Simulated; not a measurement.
## Kick test of a cell of KClO3

The structure comes from a generated guess, relaxed at this level; another structure or a mixture of phases may lie lower.

Theory: DFT PBE, scalar-relativistic, plane waves, PAW. Settings: cutoff 420 eV, Γ-centred mesh 6×6×6 on the computed 5-atom cell, Gaussian smearing of 0.02 eV; no spin polarisation.

The cell below (5 atoms, space group R3m (No. 160)) is relaxed within its symmetry.

```
K Cl O
1.0
     2.90159    1.67524    3.12824
    -2.90159    1.67524    3.12824
     0.00000   -3.35047    3.12824
K Cl O
1 1 3
Direct
  0.06445 0.06445 0.06445
  0.56426 0.56426 0.56426
  0.90389 0.48503 0.48503
  0.48503 0.90389 0.48503
  0.48503 0.48503 0.90389
```

For the test a repeat of it with 10 atoms (edges 4.58, 4.58, 9.17 Å) was strained at random (σ = 1.5 % a component), the atoms were moved at random (σ = 0.15 Å), and all was relaxed again on a coarse 4×4×2 mesh (in the run’s order of axes) with 0.10 eV smearing, with no symmetry imposed.

Task: What happens?

Result: It returns, within 1 meV/atom of the unmoved cell on that mesh and with the same symmetry when read at 0.1 Å (P1 at 0.01 Å, so small strains and shifts remain). So it is stable against the distortions that fit this cell and that this random move excites. Modes that don't fit the cell aren't tested.

Wall times, where recorded: PBE single point (10 atoms), 7.3 s; PBE cell relaxation (2 runs, 5 to 10 atoms), 86 s to 2.4 min each. They ran on one thread of Arm Neoverse V1. The times give a sense of scale, and aren't a controlled comparison. The hosts were shared, so the times are rough. The program was a development build.
